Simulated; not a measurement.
A crystal relaxed with r2SCAN has space group I-42d (No. 122) and a = 5.604 Å, c = 10.930 Å.

| atom | site | x | y | z |
| --- | --- | --- | --- | --- |
| Zn | 4a | 0.0000 | 0.0000 | 0.0000 |
| As | 8d | 0.2629 | 0.2500 | 0.1250 |
| Xx | 4b | 0.5000 | 0.5000 | 0.0000 |

r2SCAN gives a direct gap of 1.43 eV at Γ. HSE06 gives a direct gap of 1.77 eV at Γ. With PBE the gap is 1.15 eV and direct, at Γ. Meshes: r2SCAN 6×6×6, HSE06 4×4×4, PBE 6×6×6. r2SCAN's ε∞ is 10.9 along x and y, 11.2 along z.

Problem. Which element is Xx?
A. Ge
B. C
C. Si
D. Pb

Solution. C. Xx is Si: ZnSiAs2, ordered on the zincblende lattice (I-42d) with 8 atoms a cell. Zn has 4 As at 2.45 Å; As has 2 Si at 2.37 Å and 2 Zn at 2.45 Å; Si has 4 As at 2.37 Å.

Spin-unpolarised throughout. Whether this structure exists isn't addressed.

The runs are scalar-relativistic, without spin-orbit coupling.

For a response run the program warns that the ground state's bands aren't all converged, so ε∞ carries an extra error.
